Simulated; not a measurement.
# Polymorphs of NaS3

Method: DFT PBE, scalar-relativistic, plane waves, PAW. Settings: cutoff 420 eV, Γ-centred meshes spaced at most about 0.3 Å⁻¹, and about 0.25 Å⁻¹ or finer for metals (2π included), Gaussian smearing. No spin polarisation.

The zero of energy is the elements' standard structures at the same level; no fitted shifts are applied.

Temperature and zero-point effects are left out. Only the structures computed here compete, so a lower one can exist. No dispersion correction is applied, so the spacing and binding between layers, chains or molecules are poorly described (P6_3/mmc), and this can change margins and order among such cells. In P6/mmm, Pm-3m, Fm-3m an odd number of electrons in the primitive cell allows no gap without spin; a larger cell or a magnetic state could open one. The reference form of S is held partly by dispersion forces, which this level lacks.

Invented guesses were relaxed alike, and ends that match in structure were merged. ΔE counts from the first row. Coordination counts S atoms around Na (those within 1.25 times the shortest such distance or 1.15 times the sum of covalent radii; a plus sign parts nearer from farther groups). The ends were matched against large subsets of the Crystallography Open Database and the Materials Project, so a missing match doesn't prove that a structure is unreported.

```tsv
#	reached from	type and space group	atoms	Å³/atom	coordination	ΔE (meV/atom)	gap on mesh (eV)	in databases
1	anti-Na3As type (P6_3/mmc)	P6_3/mmc (No. 194)	8	26.4	Na 9	0	0.00	no match
2	random cell	P6/mmm (No. 191)	4	21.6	Na 6	37	0.00	no match
3	Cu3Au (L1_2) type (Pm-3m)	Pm-3m (No. 221)	4	17.6	Na 12	103	0.00	no match
4	A15 type (Pm-3n)	Pm-3n (No. 223)	8	17.6	Na 12	160	0.00	no match
5	AlCu3 type (Fm-3m)	BiF3 (D0_3), Fm-3m (No. 225)	4	18.3	Na 8+6	287	0.00	no match
```

The lowest: Space group P6_3/mmc (No. 194), hexagonal, a = 4.839 Å, c = 10.413 Å. Around Na lie 3 S at 2.79 Å and 6 S at 2.97 Å; around S on a site of symmetry -6m2 lie 3 Na at 2.79 Å and 6 S at 2.97 Å; S on a site of symmetry 3m is surrounded by 1 S at 2.02 Å, 3 S at 2.97 Å and 3 Na at 2.97 Å. Its energy over the elements is +0.19 eV/atom. It can't be a ground state, since the elements alone are lower. An observed structure of this formula, if there is one, may be missing.

```yaml
crystal:
  lattice:
    - [4.83866, 0.00000, 0.00000]
    - [-2.41933, 4.19040, 0.00000]
    - [0.00000, 0.00000, 10.41321]
  atoms:
    - { symbol: Na, position: [0.33333, 0.66667, 0.25000] }
    - { symbol: Na, position: [0.66667, 0.33333, 0.75000] }
    - { symbol: S, position: [0.00000, 0.00000, 0.25000] }
    - { symbol: S, position: [0.00000, 0.00000, 0.75000] }
    - { symbol: S, position: [0.33333, 0.66667, 0.65321] }
    - { symbol: S, position: [0.66667, 0.33333, 0.15321] }
    - { symbol: S, position: [0.33333, 0.66667, 0.84679] }
    - { symbol: S, position: [0.66667, 0.33333, 0.34679] }
```

The second: Space group P6/mmm (No. 191), hexagonal, a = 5.268 Å, c = 3.591 Å. Na is surrounded by 6 S at 2.63 Å; S is surrounded by 2 Na at 2.63 Å and 4 S at 2.63 Å. Counting S atoms around Na, the first has Na 9 and the second has Na 6. The first holds S–S pairs (shortest 2.02 Å); in the second the shortest S–S distance is 2.63 Å, near bonding range too. Cells relaxed within their symmetry can be saddle points. Some structure types and database cells were kept out of the candidates from the start, so a known form may be missing.
